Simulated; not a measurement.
# Forms of Sn4Ge3Te: one energy to predict

Method: DFT PBE, scalar-relativistic, plane waves, PAW. Settings: cutoff 420 eV, Γ-centred meshes spaced at most about 0.3 Å⁻¹, and about 0.25 Å⁻¹ or finer for metals (2π included), Gaussian smearing. No spin polarisation.

These are static total energies at zero pressure. Rows are sorted by volume; energies count from the lowest form computed. Coordination counts Ge or Te atoms around Sn (for each partner element, those within 1.25 times its shortest distance or 1.15 times the sum of covalent radii, where it is the nearest in units of that sum or under 1.3).

| row | form | source | atoms | coordination | V (Å³/atom) | gap on mesh (eV) | ΔE (meV/atom) |
| --- | --- | --- | --- | --- | --- | --- | --- |
| 1 | Cmmm | invented | 8 | Sn 6 | 26.1 | 0 | 0 |
| 2 | P4/mmm | invented | 8 | Sn 6 | 26.4 | 0 | 15 |
| 3 | Pm-3m | invented | 8 | Sn 6 | 26.5 | 0 | ? |
| 4 | P-4m2 | invented | 8 | Sn 4 | 33.5 | 0 | 23 |
| 5 | I-42m | invented | 8 | Sn 4 | 33.7 | 0 | 21 |
| 6 | P-43m | invented | 8 | Sn 4 | 33.7 | 0 | 6 |

The cell of row 3:

```cif
data_structure
_symmetry_space_group_name_H-M 'P 1'
_symmetry_Int_Tables_number 1
_cell_length_a 5.9631
_cell_length_b 5.9631
_cell_length_c 5.9631
_cell_angle_alpha 90.000
_cell_angle_beta 90.000
_cell_angle_gamma 90.000
_cell_volume 212.04
loop_
_atom_site_label
_atom_site_type_symbol
_atom_site_fract_x
_atom_site_fract_y
_atom_site_fract_z
_atom_site_occupancy
Sn1 Sn 0.00000 0.50000 0.50000 1
Sn2 Sn 0.50000 0.00000 0.50000 1
Sn3 Sn 0.50000 0.50000 0.00000 1
Sn4 Sn 0.00000 0.00000 0.00000 1
Ge1 Ge 0.50000 0.00000 0.00000 1
Ge2 Ge 0.00000 0.50000 0.00000 1
Ge3 Ge 0.00000 0.00000 0.50000 1
Te1 Te 0.50000 0.50000 0.50000 1
```

**Question.** How far above the lowest form does the open row lie?

**Answer.** 34 meV/atom, which puts it above row 4, the highest in the table. Counting Ge or Te atoms around Sn, row 3 and the lowest form (row 1) both have Sn 6.

An observed structure of this formula, if there is one, may be missing.

For metals, differences of a few meV/atom aren't resolved. These runs have no spin–orbit coupling, which can matter for Te. Even the lowest of the cells shown lies +0.09 eV/atom against the elements. Cells relaxed within their symmetry can be saddle points. Some structure types and database cells were kept out of the candidates from the start, so a known form may be missing.

Coordination alone doesn't set the energy order: the sixfold forms include both the lowest and the highest energy, and the fourfold P-43m form is practically level with Cmmm despite its much larger volume. What sets row 3 apart is probably its lack of internal freedom. Every atom sits on a site fixed by the cubic symmetry, so Sn–Ge and Sn–Te contacts must all equal half the cell edge. That stretches Sn–Ge beyond a normal covalent bond while squeezing Sn–Te below its length in rocksalt SnTe. In a lower-symmetry ordering, the two kinds of contact can differ, which would relieve some of this strain.

The absence of a gap fits the electron count. Te brings two electrons more than a filled set of tetrahedral bonds can hold, yet the total falls short of the closed-shell filling of a rocksalt such as SnTe. Neither framework is therefore electronically ideal, which may help explain their close competition. Compression should favour the denser sixfold forms.
